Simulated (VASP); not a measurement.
# CaO in VASP: relaxation of the atoms with PBEsol

Aim: the relaxation of the atoms of CaO with PBEsol.

Everything below comes from runs of VASP 6.6.1. Logs are shortened: lines on timing, memory, paths and dates and some standing lists are left out, and cuts for length are marked.

## Step 1: The slab as given

The cell holds a slab with vacuum, 12 atoms: a = 3.376 Å, b = 3.376 Å, c = 25.937 Å, α = 90.00°, β = 90.00°, γ = 90.00°.

The cell was built by a generator and needn't be a form met in nature.

## Step 2: Relaxation of the atoms, PBEsol

Contents of INCAR:

```
SYSTEM = CaO
PREC = Accurate ; ENCUT = 520
EDIFF = 1E-7 ; ISMEAR = 0
SIGMA = 0.03 ; LREAL = .False.
LASPH = .True. ; NELM = 120
ALGO = Normal ; ISIF = 2
LWAVE = .False. ; LCHARG = .False.
LDIPOL = .True. ; IDIPOL = 3
DIPOL = 0.5 0.5 0.500 ; GGA = PS
IBRION = 2 ; NSW = 90
EDIFFG = -0.01 ; KPAR = 4
```

Contents of KPOINTS:

```
Automatic mesh
0
Gamma
  8 8 1
  0 0 0
```

Contents of POSCAR:

```
CaO
1.0
    3.3763500100      0.0000000000      0.0000000000
    0.0000000000      3.3763500100      0.0000000000
    0.0000000000      0.0000000000     25.9372000000
Ca O
6 6
Direct
    0.0000000000      0.0000000000      0.2698826400
    0.5000000000      0.5000000000      0.3619295800
    0.0000000000      0.0000000000      0.4539765300
    0.5000000000      0.5000000000      0.5460234700
    0.0000000000      0.0000000000      0.6380704200
    0.5000000000      0.5000000000      0.7301173600
    0.5000000000      0.5000000000      0.2698826400
    0.0000000000      0.0000000000      0.3619295800
    0.5000000000      0.5000000000      0.4539765300
    0.0000000000      0.0000000000      0.5460234700
    0.5000000000      0.5000000000      0.6380704200
    0.0000000000      0.0000000000      0.7301173600
```

Potentials or basis: VASP PAW PBE potentials, release 64 (Ca_sv, O).

The run is started by

```sh
$ cat potpaw_PBE.64/Ca_sv/POTCAR potpaw_PBE.64/O/POTCAR > POTCAR
$ mpirun -np 4 vasp_std > vasp.out
```

OUTCAR:

```text
SYSTEM = CaO
   PREC = Accurate
   ENCUT = 520
   EDIFF = 1E-7
   ISMEAR = 0
   LREAL = .False.
   LASPH = .True.
   NELM = 120
   ISIF = 2
   GGA = PS
   IBRION = 2
   NSW = 90
   EDIFFG = -0.01

 ion  position               nearest neighbor table
   1  0.000  0.000  0.270-   8 2.39   7 2.39   7 2.39   7 2.39   7 2.39
   2  0.500  0.500  0.362-   7 2.39   8 2.39   8 2.39   8 2.39   8 2.39   9 2.39
   3  0.000  0.000  0.454-  10 2.39   9 2.39   9 2.39   9 2.39   9 2.39   8 2.39
   4  0.500  0.500  0.546-   9 2.39  10 2.39  10 2.39  10 2.39  10 2.39  11 2.39
   5  0.000  0.000  0.638-  12 2.39  11 2.39  11 2.39  11 2.39  11 2.39  10 2.39
   6  0.500  0.500  0.730-  11 2.39  12 2.39  12 2.39  12 2.39  12 2.39
   7  0.500  0.500  0.270-   2 2.39   1 2.39   1 2.39   1 2.39   1 2.39
   8  0.000  0.000  0.362-   1 2.39   2 2.39   2 2.39   2 2.39   2 2.39   3 2.39
   9  0.500  0.500  0.454-   4 2.39   3 2.39   3 2.39   3 2.39   3 2.39   2 2.39
  10  0.000  0.000  0.546-   3 2.39   4 2.39   4 2.39   4 2.39   4 2.39   5 2.39
  11  0.500  0.500  0.638-   6 2.39   5 2.39   5 2.39   5 2.39   5 2.39   4 2.39
  12  0.000  0.000  0.730-   5 2.39   6 2.39   6 2.39   6 2.39   6 2.39

  LATTYP: Found a simple tetragonal cell.
 ALAT       =     3.3763500100
 C/A-ratio  =     7.6820234641

  Lattice vectors:

 A1 = (   3.3763500100,   0.0000000000,   0.0000000000)
 A2 = (   0.0000000000,   3.3763500100,   0.0000000000)
 A3 = (   0.0000000000,   0.0000000000,  25.9372000000)

Analysis of symmetry for initial positions (statically):
=====================================================================
 Subroutine PRICEL returns:
 Original cell was already a primitive cell.

 Routine SETGRP: Setting up the symmetry group for a
 simple tetragonal supercell.

 Subroutine GETGRP returns: Found 16 space group operations
 (whereof  8 operations were pure point group operations)
 out of a pool of 16 trial point group operations.

The static configuration has the point symmetry C_4v.
 The point group associated with its full space group is D_4h.

Analysis of symmetry for dynamics (positions and initial velocities):
=====================================================================
 Subroutine PRICEL returns:
 Original cell was already a primitive cell.

 Routine SETGRP: Setting up the symmetry group for a
 simple tetragonal supercell.

 Subroutine GETGRP returns: Found 16 space group operations
 (whereof  8 operations were pure point group operations)
 out of a pool of 16 trial point group operations.

The dynamic configuration has the point symmetry C_4v.
 The point group associated with its full space group is D_4h.

 Subroutine INISYM returns: Found 16 space group operations
 (whereof  8 operations are pure point group operations),
 and found     1 'primitive' translations

----------------------------------------------------------------------------------------

                                     Primitive cell

  volume of cell :     295.6773

  direct lattice vectors                    reciprocal lattice vectors
     3.376350010  0.000000000  0.000000000     0.296177824  0.000000000  0.000000000
     0.000000000  3.376350010  0.000000000     0.000000000  0.296177824  0.000000000
     0.000000000  0.000000000 25.937200000     0.000000000  0.000000000  0.038554663

  length of vectors
     3.376350010  3.376350010 25.937200000     0.296177824  0.296177824  0.038554663

  position of ions in fractional coordinates (direct lattice)
     0.000000000  0.000000000  0.269882640
     0.500000000  0.500000000  0.361929580
     0.000000000  0.000000000  0.453976530
     0.500000000  0.500000000  0.546023470
     0.000000000  0.000000000  0.638070420
     0.500000000  0.500000000  0.730117360
     0.500000000  0.500000000  0.269882640
     0.000000000  0.000000000  0.361929580
     0.500000000  0.500000000  0.453976530
     0.000000000  0.000000000  0.546023470
[... 63 lines left out ...]
   total plane-waves  NPLWV = 153664
   dimension x,y,z NGX =    28 NGY =   28 NGZ =  196
   dimension x,y,z NGXF=    56 NGYF=   56 NGZF=  392
   ions per type =               6   6
   NGX,Y,Z   is equivalent  to a cutoff of  13.79, 13.79, 12.56 a.u.
   NGXF,Y,Z  is equivalent  to a cutoff of  27.57, 27.57, 25.13 a.u.
 SYSTEM =  CaO
   PREC   = accura    normal or accurate (medium, high low for compatibility)
   ISTART =      0    job   : 0-new  1-cont  2-samecut
   ICHARG =      2    charge: 1-file 2-atom 10-const
   ISPIN  =      1    spin polarized calculation?
   LNONCOLLINEAR =      F non collinear calculations
   LSORBIT =      F    spin-orbit coupling
   LASPH  =      T    aspherical Exc in radial PAW
   ENCUT  =  520.0 eV  38.22 Ry    6.18 a.u.   6.28  6.28 48.23*2*pi/ulx,y,z
   NELM   =    120;   NELMIN=  2; NELMDL= -5     # of ELM steps
   EDIFF  = 0.1E-06   stopping-criterion for ELM
   LREAL  =      F    real-space projection
   EDIFFG = -.1E-01   stopping-criterion for IOM
   NSW    =     90    number of steps for IOM
   IBRION =      2    ionic relax: 0-MD 1-quasi-New 2-CG
   NFREE  =      1    steps in history (QN), initial steepest desc. (CG)
   ISIF   =      2    stress and relaxation
   ISYM   =      2    0-nonsym 1-usesym 2-fastsym
   POTIM  = 0.5000    time-step for ionic-motion
   TEBEG  =    0.0;   TEEND  =   0.0 temperature during run
   PSTRESS=    0.0 pullay stress
   NELECT =      96.0000    total number of electrons
   NUPDOWN=      -1.0000    fix difference up-down
   EMIN   =  10.00;   EMAX   =-10.00  energy-range for DOS
   EFERMI =   0.00;   METHOD = LEGACY
   ISMEAR =     0;   SIGMA  =   0.03  broadening in eV -4-tet -1-fermi 0-gaus
   EFERMI_NEDOS =   21; number of points for ismear=-14 and -15
   IALGO  =     38    algorithm
   IMIX   =      4    mixing-type and parameters
     AMIX     =   0.40;   BMIX     =  1.00
     AMIX_MAG =   1.60;   BMIX_MAG =  1.00
  volume/ion in A,a.u.               =      24.64       166.28
  Fermi-wavevector in a.u.,A,eV,Ry     =   1.125190  2.126301 17.225694  1.266053
  Thomas-Fermi vector in A             =   2.261866
   LORBIT       =      0    0 simple, 1 ext, 2 COOP (PROOUT), +10 PAW based schemes
   GGA     = PS    functional components
   LHFCALC =     F    Hartree Fock is set to
   AEXX    =    0.0000 exact exchange contribution
   IVDW    =     0    specifies the selected vdW correction
   LEPSILON=     F    determine dielectric tensor
   LRPA    =     F    only Hartree local field effects (RPA)
 conjugate gradient relaxation of ions
 non-spin polarized calculation
 Gauss-broadening in eV      SIGMA  =   0.03
  energy-cutoff  :      520.00
  volume of cell :      295.68
 maximum number of plane-waves:      7992
 NGX is ok and might be reduce to    28
   NGX = 13   NGY = 13   NGZ = 97

--------------------------------------- Ionic step        1  -------------------------------------------

 number of electron      95.9999992 magnetization

 Free energy of the ion-electron system (eV)
  ---------------------------------------------------
  ext. energy  EPLUGINS =         0.00000000
  ---------------------------------------------------
  free energy    TOTEN  =       -79.42556046 eV

  energy without entropy =      -79.42556046  energy(sigma->0) =      -79.42556046

------------------------ aborting loop because EDIFF is reached ----------------------------------------

  FORCE on cell =-STRESS in cart. coord.  units (eV):
  Direction    XX          YY          ZZ          XY          YZ          ZX
  --------------------------------------------------------------------------------------
  -------------------------------------------------------------------------------------
  Total       -3.0969608     -3.0969608     -1.2432878      0.0000000      0.0000000      0.0000000
  in kB      -16.7814035    -16.7814035     -6.7369642      0.0000000      0.0000000      0.0000000
  external PRESSURE =     -13.4332571 kB  Pullay stress =       0.0000000 kB
[... 119 lines left out ...]
  FREE ENERGIE OF THE ION-ELECTRON SYSTEM (eV)
  ---------------------------------------------------
  free  energy   TOTEN  =       -79.4384011952 eV

  energy  without entropy=      -79.4384011952  energy(sigma->0) =      -79.43840120

[... ionic steps 4 to 12 ...]

--------------------------------------- Ionic step       13  -------------------------------------------

 number of electron      95.9999990 magnetization

 dipolmoment           0.000000      0.000000      0.000000 electrons x Angstroem

------------------------ aborting loop because EDIFF is reached ----------------------------------------

  FORCE on cell =-STRESS in cart. coord.  units (eV):
  Direction    XX          YY          ZZ          XY          YZ          ZX
  --------------------------------------------------------------------------------------
  -------------------------------------------------------------------------------------
  Total       -2.7929161     -2.7929161     -0.2602417      0.0000000      0.0000000      0.0000000
  in kB      -15.1338859    -15.1338859     -1.4101636      0.0000000      0.0000000      0.0000000
  external PRESSURE =     -10.5593118 kB  Pullay stress =       0.0000000 kB
[... 79 lines left out ...]
--------------------------------------- Ionic step       15  -------------------------------------------

 number of electron      95.9999990 magnetization

 dipolmoment           0.000000      0.000000     -0.000000 electrons x Angstroem

 Free energy of the ion-electron system (eV)
  ---------------------------------------------------
  ext. energy  EPLUGINS =         0.00000000
  ---------------------------------------------------
  free energy    TOTEN  =       -79.44065320 eV

  energy without entropy =      -79.44065320  energy(sigma->0) =      -79.44065320

 E-fermi :  -0.2761     XC(G=0):  -6.4779

 val. band max:       -0.4941363474   @ k =   0.0000   0.0000   0.0000
 cond. band min:       2.5920725349   @ k =   0.0000   0.0000   0.0000
 fundamental gap:      3.0862088823
 Fermi energy:        -0.2761044871

 k-point     1 :       0.0000    0.0000    0.0000
  band No.  band energies     occupation
      1     -38.2536      2.00000
      2     -38.2536      2.00000
      3     -37.9317      2.00000
      4     -37.8616      2.00000
      5     -37.7421      2.00000
      6     -37.7374      2.00000
[... 889 lines left out ...]
     56       5.9509      0.00000
     57       6.8793      0.00000

------------------------ aborting loop because EDIFF is reached ----------------------------------------

 vacuum level on the upper side and lower side of the slab       (xc-potential included)        -0.008        -0.008

  FORCE on cell =-STRESS in cart. coord.  units (eV):
  Direction    XX          YY          ZZ          XY          YZ          ZX
  --------------------------------------------------------------------------------------
  -------------------------------------------------------------------------------------
  Total       -2.7957765     -2.7957765     -0.2635321      0.0000000      0.0000000      0.0000000
  in kB      -15.1493855    -15.1493855     -1.4279932      0.0000000      0.0000000      0.0000000
  external PRESSURE =     -10.5755880 kB  Pullay stress =       0.0000000 kB
[... 27 lines left out ...]
  FREE ENERGIE OF THE ION-ELECTRON SYSTEM (eV)
  ---------------------------------------------------
  free  energy   TOTEN  =       -79.4406531962 eV

  energy  without entropy=      -79.4406531962  energy(sigma->0) =      -79.44065320

 reached required accuracy - stopping structural energy minimisation

 vacuum level on the upper side and lower side of the slab         3.606         3.606
```

Wall time 22 min (4 MPI ranks of Intel Xeon Platinum 8259CL at 2.50GHz (Skylake/Cascade Lake), shared host); peak memory 0.54 GiB.

Results:

```
Free energy                  : -79.4407 eV
Energy gained by relaxing    : 1.3 meV/atom
Ionic steps                  : 15
Largest force after relaxing : 0.008 eV/Å
Band gap on the k mesh       : 3.09 eV, direct
```

Forces on the atoms (eV/Å):
```
Ca   0.000  0.000  0.001
Ca   0.000  0.000  0.004
Ca   0.000  0.000  0.001
Ca   0.000  0.000 -0.001
Ca   0.000  0.000 -0.004
Ca   0.000  0.000 -0.001
O    0.000  0.000  0.002
O    0.000  0.000  0.004
O    0.000  0.000 -0.008
O    0.000  0.000  0.008
O    0.000  0.000 -0.004
O    0.000  0.000 -0.002
```

The path:
```csv
step,energy change (eV),largest force (eV/Å),pressure (GPa)
1,0.0000,0.2239,-1.34
2,-0.0073,0.1388,-1.31
3,-0.0128,0.1086,-1.22
4,-0.0143,0.0476,-1.16
5,-0.0143,0.0368,-1.17
6,-0.0145,0.0175,-1.16
7,-0.0146,0.0227,-1.15
8,-0.0147,0.0186,-1.14
9,-0.0147,0.0216,-1.12
10,-0.0149,0.0202,-1.11
11,-0.0149,0.0232,-1.10
12,-0.0150,0.0143,-1.08
13,-0.0151,0.0169,-1.06
14,-0.0151,0.0109,-1.07
15,-0.0151,0.0077,-1.06
```

Final structure:
```
Ca O
1.0
     3.37635    0.00000    0.00000
     0.00000    3.37635    0.00000
     0.00000    0.00000   25.93720
Ca O
6 6
Direct
  0.00000 0.00000 0.27084
  0.50000 0.50000 0.36165
  0.00000 0.00000 0.45389
  0.50000 0.50000 0.54611
  0.00000 0.00000 0.63835
  0.50000 0.50000 0.72916
  0.50000 0.50000 0.27161
  0.00000 0.00000 0.36123
  0.50000 0.50000 0.45410
  0.00000 0.00000 0.54590
  0.50000 0.50000 0.63877
  0.00000 0.00000 0.72839
```

Levels at points of the mesh, in eV from the valence-band top:
| k point | band 45 | band 46 | band 47 | band 48 | band 49 | band 50 | band 51 | band 52 |
| --- | --- | --- | --- | --- | --- | --- | --- | --- |
| (0.00, 0.00, 0.00) | -0.01 | -0.01 | 0.00 | 0.00 | 3.09 | 3.17 | 3.50 | 3.79 |
| (0.50, 0.00, 0.00) | -1.04 | -1.04 | -0.83 | -0.83 | 5.54 | 5.54 | 6.06 | 6.06 |
| (0.50, 0.50, 0.00) | -0.50 | -0.50 | -0.32 | -0.32 | 3.67 | 3.67 | 4.38 | 4.38 |

Caveat: the PAW data sets were made with another functional, which shifts forces and pressure a little. PBEsol gaps usually lie below the measured ones, often by a third to a half.
